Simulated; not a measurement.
Method: DFT PBE, scalar-relativistic, plane waves, PAW. Settings: cutoff 420 eV, Γ-centred meshes spaced at most about 0.3 Å⁻¹, and about 0.25 Å⁻¹ or finer for metals (2π included), Gaussian smearing. No spin polarisation.

Temperature and zero-point effects are left out.

Question: Order these relaxed structures of TiSnS4 by energy, lowest first, with the energy over the lowest of them.
A.

```
Ti Sn S
1.0
     4.19850   -4.26123    0.00000
     4.19850    4.26123    0.00000
     0.00000    0.00000    3.67619
Ti Sn S
1 1 4
Direct
  0.50000 0.50000 0.50000
  0.00000 0.00000 0.00000
  0.68414 0.31586 0.00000
  0.20420 0.20420 0.50000
  0.79580 0.79580 0.50000
  0.31586 0.68414 0.00000
```

B.

```
Ti Sn S
1.0
     6.30819    0.00000    0.00000
     0.00000    3.55431    0.00000
    -0.19966    0.00000    6.74436
Ti Sn S
1 1 4
Direct
  0.00000 0.00000 0.00000
  0.50000 0.50000 0.00000
  0.31559 0.00000 0.78501
  0.68441 0.00000 0.21499
  0.15519 0.50000 0.20902
  0.84481 0.50000 0.79098
```

C.

```
Ti Sn S
1.0
     3.57381    0.00000    0.00000
    -1.78690    3.09501    0.00000
     0.00000    0.00000   13.49308
Ti Sn S
1 1 4
Cartesian
  0.0000 0.0000 0.0000
  0.0000 0.0000 6.7465
  0.0000 2.0633 1.3512
  1.7869 1.0317 12.1419
  1.7869 1.0317 5.2245
  0.0000 2.0633 8.2686
```

Answer: C (0 meV/atom), B (40 meV/atom), A (137 meV/atom). Forms: C P-3m1; B P2/m; A Cmmm. Counting S atoms around Sn and Ti (those within 1.25 times the shortest such distance or 1.15 times the sum of covalent radii): C has Ti 6, Sn 6; B has Ti 6, Sn 6; A has Ti 6, Sn 6. All come from invented guesses.

Weakly bound directions are ill-defined at this level, which has no dispersion term (P-3m1, P2/m), and this can change margins and order among such cells. Cells relaxed within their symmetry can be saddle points. Some candidate types were left out of the draw beforehand, so a known form may be missing.
